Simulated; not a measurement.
## Is this BeS structure stable?

The cell was reached from a generator's guess, though it ends in a space group that the Crystallography Open Database lists for this formula.

The calculation used an electronic-structure code, DFT PBE, scalar-relativistic, plane waves, PAW. The final run on the 2-atom cell used 420 eV, a Γ-centred 8×8×8 mesh, 0.02 eV smearing and no spin polarisation.

```
Be S
1.0
     0.00000    2.43801    2.43801
     2.43801    0.00000    2.43801
     2.43801    2.43801    0.00000
Be S
1 1
Cartesian
  3.6570 3.6570 3.6570
  2.4380 2.4380 2.4380
```

Formation energies are uncorrected and refer to the elements' standard structures at the same level.

**Question.** These tests were run: energy against the elements; random kick, then relaxation without symmetry; phonons on a 4×4×4 q mesh; elastic tensor. What do they show?

**Answer.**

| test | result |
| --- | --- |
| energy against the elements | −1.070 eV/atom |
| random kick, then relaxation without symmetry | returns |
| phonons on a 4×4×4 q mesh | no imaginary mode on the mesh |
| elastic tensor | least eigenvalue 82 GPa |

It fails none of these tests. Other phases of the system weren't compared here, so this isn't yet thermodynamic stability.

The reference form of S is held partly by dispersion forces, which this level lacks. The kick test ran on a coarse mesh. The run for the phonons used an 8×8×8 k mesh. The run for the elastic tensor used an 8×8×8 k mesh.

Wall time of the runs, where recorded: PBE single point (4 atoms), 8.6 s; PBE elastic-constant run (2 atoms), 48 s; PBE cell relaxation (2 runs, 2 to 4 atoms), 3.6 s to 4 min each; PBE phonon run, 2.6 min. They ran on one thread of Arm Neoverse N1. Each time covers all that its run computed. The hosts were shared, and the program was a development build.
